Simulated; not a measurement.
The calculation used an electronic-structure code, DFT PBE, scalar-relativistic, plane waves, PAW. All cells share a 420 eV cutoff and Γ-centred k meshes spaced at most about 0.3 Å⁻¹ (about 0.25 or finer for metals, 2π included). No spin polarisation in the final relaxations.

Each of these unrelaxed guesses is relaxed in cell and atoms within its symmetry. A guess keeps its type if space group and coordination stay and the shape of the cell changes little (axis ratios within about 15 %, angles within 6°); the volume may change.

1. Mg2BeS3

```
Mg Be S
1.0
     3.60944    0.00000    0.00000
     0.00000    3.60944    0.00000
     0.00000    0.00000    7.84260
Mg Be S
2 1 3
Direct
  0.50000 0.00000 0.26261
  0.00000 0.50000 0.73739
  0.00000 0.00000 0.00000
  0.50000 0.00000 0.62505
  0.00000 0.50000 0.37495
  0.50000 0.50000 0.00000
```

2. TiSiTe4

```
Ti Si Te
1.0
     3.06851   -3.65577    0.00000
     3.06851    3.65577    0.00000
     0.00000    0.00000    6.14302
Ti Si Te
1 1 4
Direct
  0.00000 0.00000 0.00000
  0.50000 0.50000 0.50000
  0.60404 0.39596 0.00000
  0.10421 0.89579 0.50000
  0.89579 0.10421 0.50000
  0.39596 0.60404 0.00000
```

3. MgTe5

```
Mg Te
1.0
     0.00000    4.46753    4.46753
     4.46753    0.00000    4.46753
     4.46753    4.46753    0.00000
Mg Te
1 5
Direct
  0.00000 0.00000 0.00000
  0.75000 0.75000 0.75000
  0.37597 0.37597 0.87208
  0.37597 0.87208 0.37597
  0.37597 0.37597 0.37597
  0.87208 0.37597 0.37597
```

4. Al3B2As

```
Al B As
1.0
     1.98001   -6.13123    0.00000
     1.98001    6.13123    0.00000
     0.00000    0.00000    3.64172
Al B As
3 2 1
Cartesian
  1.9800 -3.9320 0.0000
  1.9800 0.0000 0.0000
  1.9800 3.9320 0.0000
  1.9800 -1.9355 0.0000
  1.9800 1.9355 0.0000
  0.0000 0.0000 1.8209
```

5. Zn2CdO3

```
Zn Cd O
1.0
     3.36051    0.00000    0.00000
    -1.68025    2.91029    0.00000
     0.00000    0.00000    8.23153
Zn Cd O
2 1 3
Direct
  0.00000 0.00000 0.00000
  0.66667 0.33333 0.33333
  0.33333 0.66667 0.66667
  0.33333 0.66667 0.91667
  0.66667 0.33333 0.58333
  0.00000 0.00000 0.25000
```

Question: Which keep their type?

Answer: Guesses 3, 4 and 5 keep their type.

```csv
guess,kept,start group,end group,V start (Å³/atom),V end,"b/a and c/a, end over start",nearest neighbours start,nearest neighbours end
1,no,P-4m2,P-4m2,17.0,23.3,"1.00, 1.62","Be 8, Mg 9, S 5/8","Be 4, Mg 5, S 4/5"
2,no,Cmmm,Cmmm,23.0,25.3,"1.90, 1.01","Si 10, Te 1, Ti 10","Si 8, Te 5, Ti 8"
3,yes,F-43m,F-43m,29.7,30.4,"1.00, 1.00","Mg 16, Te 6/16","Mg 16, Te 6/16"
4,yes,Cmmm,Cmmm,14.7,16.4,"1.09, 0.92","Al 2/3, As 8, B 4","Al 2/3, As 8, B 4"
5,yes,P3m1,P3m1,13.4,13.7,"1.00, 1.02","Cd 4, O 4, Zn 4","Cd 4, O 4, Zn 4"
```

Neighbours count within 15 % of an atom's shortest distance; end groups are read at 0.02 Å (0.05 Å in metals).

Weakly bound directions are ill-defined at this level, which has no dispersion term (Mg2BeS3 P-4m2, TiSiTe4 Cmmm). These runs have no spin–orbit coupling, which can matter for Te. A magnetic state wasn't ruled out in cells without spin, among them MgTe5 F-43m. Cells relaxed within their symmetry can be saddle points.

In counts of neighbours, a slash parts the counts of unlike sites.

Run times: 5 of the runs behind this (PBE cell relaxation; inputs of 6 atoms) took 71 s to 5.7 min of wall time each (median 2.1 min), on one thread of Arm Neoverse V1 or Arm Neoverse V2. Launch command: `dft run input.yaml --threads 1 --pin off --max-ram 2560MiB --backend cpu --events-out ev --progress --plain --runs-dir out`. The hosts were shared, so the times are rough. The program was a development build.
